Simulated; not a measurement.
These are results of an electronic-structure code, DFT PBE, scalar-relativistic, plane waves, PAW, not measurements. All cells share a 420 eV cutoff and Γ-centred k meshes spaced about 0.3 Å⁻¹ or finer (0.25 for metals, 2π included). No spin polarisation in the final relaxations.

These are static total energies at zero pressure. All come from trial cells, and lower structures may exist.

**Question.** Order these relaxed structures of Zn₂Cd₃Se by energy, lowest first, with the energy over the lowest of them.
A.

```
CELL_PARAMETERS angstrom
3.85566 0.00000 0.00000
0.00000 3.85566 0.00000
0.00000 0.00000 8.55455
ATOMIC_POSITIONS crystal
Zn 0.00000 0.00000 0.34324
Zn 0.00000 0.00000 0.65676
Cd 0.50000 0.50000 0.17104
Cd 0.50000 0.50000 0.50000
Cd 0.50000 0.50000 0.82896
Se 0.00000 0.00000 0.00000
```

B.

```
CELL_PARAMETERS angstrom
4.09854 0.00000 0.00000
0.00000 4.09854 0.00000
0.00000 0.00000 8.10593
ATOMIC_POSITIONS crystal
Zn 0.50000 0.00000 0.25919
Zn 0.00000 0.50000 0.25919
Cd 0.00000 0.00000 0.88423
Cd 0.50000 0.00000 0.59366
Cd 0.00000 0.50000 0.59366
Se 0.50000 0.50000 0.03958
```

C.

```
CELL_PARAMETERS angstrom
4.26594 0.00000 0.00000
0.00000 4.26594 0.00000
0.00000 0.00000 7.86493
ATOMIC_POSITIONS crystal
Zn 0.50000 0.00000 0.73137
Zn 0.00000 0.50000 0.26863
Cd 0.00000 0.50000 0.75279
Cd 0.50000 0.50000 0.50000
Cd 0.50000 0.00000 0.24721
Se 0.00000 0.00000 0.00000
```

**Answer.** C (0 meV/atom), A (21 meV/atom), B (58 meV/atom). Forms: C P-4m2; A P4/mmm; B P4mm. Counting Cd or Zn atoms around Se (for each partner element, those within 1.25 times its shortest distance or 1.15 times the sum of covalent radii, where it is the nearest in units of that sum or under 1.3; a plus sign parts groups by distance over the sum of covalent radii): C has Se 4+4; A has Se 10; B has Se 8.

The P-4m2 cell has imaginary phonons, to 34i cm⁻¹ on its k mesh, which in a cell without a gap can be an artefact. Without a clear test, and held by symmetry: P4/mmm and P4mm. Some types were kept out of the candidates beforehand, so the set may lack a known form.

Time and hardware: 6 of the runs behind this (PBE cell relaxation; inputs of 6 atoms) took 29 s to 12 min of wall time each (median 3 min), on one thread of AMD EPYC 7R43 (Zen 3). Launch command: `dft run input.yaml --threads 1 --pin off --max-ram 2560MiB --backend cpu --events-out ev --progress --plain --runs-dir out`. The hosts were shared, and the program was a development build.
